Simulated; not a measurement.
The calculation used DFT PBE, scalar-relativistic, plane waves, PAW. All cells share a 420 eV cutoff and Γ-centred k meshes spaced at most about 0.3 Å⁻¹ (about 0.25 or finer for metals, 2π included). No spin polarisation.

Temperature and zero-point effects are left out.

Two forms of Ta2SiI2O were relaxed alike.

A.

Space group I4mm (No. 107). a = 4.098 Å, b = 4.098 Å, c = 18.995 Å, α = 90.00°, β = 90.00°, γ = 90.00°
| atom | site | symmetry | x | y | z |
| --- | --- | --- | --- | --- | --- |
| Ta | 4b | 2mm. | 0.5000 | 0.0000 | 0.0580 |
| Si | 2a | 4mm | 0.5000 | 0.5000 | 0.1433 |
| I | 2a | 4mm | 0.0000 | 0.0000 | 0.4374 |
| I | 2a | 4mm | 0.5000 | 0.5000 | 0.2747 |
| O | 2a | 4mm | 0.0000 | 0.0000 | 0.0313 |

B.

Space group P4mm (No. 99). a = 4.102 Å, b = 4.102 Å, c = 8.873 Å, α = 90.00°, β = 90.00°, γ = 90.00°
```json
{"atom": "Ta", "site": "2c", "symmetry": "2mm.", "x": "0.5000", "y": "0.0000", "z": "0.9459"}
{"atom": "Si", "site": "1b", "symmetry": "4mm", "x": "0.5000", "y": "0.5000", "z": "0.1226"}
{"atom": "I", "site": "1b", "symmetry": "4mm", "x": "0.5000", "y": "0.5000", "z": "0.6911"}
{"atom": "I", "site": "1a", "symmetry": "4mm", "x": "0.0000", "y": "0.0000", "z": "0.4052"}
{"atom": "O", "site": "1a", "symmetry": "4mm", "x": "0.0000", "y": "0.0000", "z": "0.8893"}
```

Question: Which form is favoured at zero pressure, and by what margin per atom?

Answer: A is lower, by 207 meV/atom. A has space group I4mm (No. 107), 26.6 Å³/atom and no gap on its mesh; B has space group P4mm (No. 99), 24.9 Å³/atom and no gap. The shortest distance is 2.11 Å (Ta–O) in A and 2.11 Å (Ta–O) in B. In A, Ta is surrounded by 2 O at 2.11 Å, 2 Si at 2.61 Å, 4 Ta at 2.90 Å and 2 I at 3.07 Å; around Si lie 1 I at 2.50 Å and 4 Ta at 2.61 Å; I on its first site is surrounded by 4 Ta at 3.07 Å and 4 O at 3.40 Å; O is surrounded by 4 Ta at 2.11 Å and 4 I at 3.40 Å; 1 more site not described. In B, around Ta lie 2 O at 2.11 Å, 2 Si at 2.58 Å, 4 Ta at 2.90 Å and 2 I at 3.05 Å; around Si lie 4 Ta at 2.58 Å, 4 O at 3.56 Å and 5 I at 3.83 Å; I on its first site is surrounded by 4 Ta at 3.05 Å, 4 O at 3.39 Å, 1 Si at 3.83 Å and 4 I at 3.85 Å; around O lie 4 Ta at 2.11 Å, 4 I at 3.39 Å, 4 Si at 3.56 Å, 4 O at 4.10 Å and 1 I at 4.30 Å; 1 more site not described. Origin: A, invented, then shaken at random and relaxed again; B, invented.

Weakly bound directions are ill-defined at this level, which has no dispersion term (I4mm, P4mm), and this can change margins and order among such cells. These runs have no spin–orbit coupling, which can matter for I and Ta. Cells relaxed within their symmetry can be saddle points.
